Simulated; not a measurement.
## Cr, beta-Sn type: geometry optimisation

Theory: DFT, RPBE, plane waves (420 eV) with PAW, scalar-relativistic. The PAW files were generated under PBE, with cores re-solved for the functional.

k-point mesh 14×14×10, Fermi-Dirac smearing 0.05 eV, starting moments 1.50 ×2 μB. Cell and atoms relax.

Starting structure:

```yaml
crystal:
  lattice:
    - [-2.2592229202, 2.2592229202, 1.2335357144]
    - [2.2592229202, -2.2592229202, 1.2335357144]
    - [2.2592229202, 2.2592229202, -1.2335357144]
  atoms:
    - { symbol: Cr, position: [0.0, 0.0, 0.0], spin: 1.5 }
    - { symbol: Cr, position: [0.75, 0.25, 0.5], spin: 1.5 }
hamiltonian:
  xc: rpbe
  pseudopotentials:
    kind: paw
    paw:
      Cr: "pseudopotentials/Cr.paw"
basis:
  ecutwfc: 420
  fft_grid_basis: typed
kpoints:
  mp_grid: { grid: [14, 14, 10], shift: [0, 0, 0] }
magnetization:
  spin_polarized: true
scf:
  occupations: { method: fermi_dirac, width: 0.05 }
relax:
  max_steps: 60
  f_tol: 0.01
  cell: {}
```

What cell does the relaxation end in?

Fddd with a = 2.408 Å, b = 4.932 Å, c = 8.097 Å; 12.02 Å³ per atom against 12.59 at the start (-4.6 %).

The cell has left the beta-Sn structure type; it ends in Fddd.

How much energy does the relaxation gain?

535.1 meV per atom.

The k-point mesh keeps fewer symmetry operations than the starting structure has, so the cell can leave it.

Which magnetic state does it end in?

non-magnetic.

Time and hardware: the RPBE relaxation behind this (2 atoms in its input) took 6.7 min on 2 threads of Arm Neoverse V1. The command was `dft run input.yaml --threads 2 --pin off --max-ram 5120MiB --backend cpu --events-out ev --progress --plain --runs-dir out`. The host was shared, and the program was a development build.
